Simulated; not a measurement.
Level of theory: DFT PBE, scalar-relativistic, plane waves, PAW. Settings: cutoff 420 eV, Γ-centred meshes spaced at most about 0.3 Å⁻¹, and about 0.25 Å⁻¹ or finer for metals (2π included), Gaussian smearing. No spin polarisation.

Temperature and zero-point effects are left out.

Problem. Which of these relaxed structures of Ca3Sn2N is the lowest in energy?
A.

```
Ca Sn N
1.0
     5.15868    0.00000    0.00000
    -2.57934    4.46755    0.00000
     0.00000    0.00000    6.33724
Ca Sn N
3 2 1
Direct
  0.00000 0.00000 0.50000
  0.33333 0.66667 0.00000
  0.33333 0.66667 0.50000
  0.66667 0.33333 0.25428
  0.66667 0.33333 0.74572
  0.00000 0.00000 0.00000
```

B.

```
Ca Sn N
1.0
     3.59326    0.00000    0.00000
    -1.79663    3.11186    0.00000
     0.00000    0.00000   13.45772
Ca Sn N
3 2 1
Cartesian
  0.0000 2.0746 1.2494
  1.7966 1.0373 12.2083
  0.0000 0.0000 6.7289
  0.0000 2.0746 9.3351
  1.7966 1.0373 4.1226
  0.0000 0.0000 0.0000
```

C.

```
Ca Sn N
1.0
     5.89220    0.00000    0.00000
    -2.94610    5.10280    0.00000
     0.00000    0.00000    5.58077
Ca Sn N
3 2 1
Direct
  0.00000 0.50000 0.00000
  0.50000 0.00000 0.00000
  0.50000 0.50000 0.00000
  0.66667 0.33333 0.50000
  0.33333 0.66667 0.50000
  0.00000 0.00000 0.00000
```

Solution. B. The next of these, A, lies 0.94 eV/atom higher. Forms: B P-3m1; A P-6m2; C P6/mmm. Counting Ca or Sn atoms around N (for each partner element, those within 1.25 times its shortest distance or 1.15 times the sum of covalent radii, where it is the nearest in units of that sum or under 1.3; the shortest distance is added where it exceeds 1.18 times the sum of covalent radii): B has N 6; A has N 5 from 3.0 Å; C has N 6 from 2.9 Å. All come from invented guesses.

A magnetic state wasn't ruled out in cells without spin, among them P-3m1, P-6m2, P6/mmm. Cells relaxed within their symmetry can be saddle points. Some types were kept out of the candidates beforehand, so the set may lack a known form.
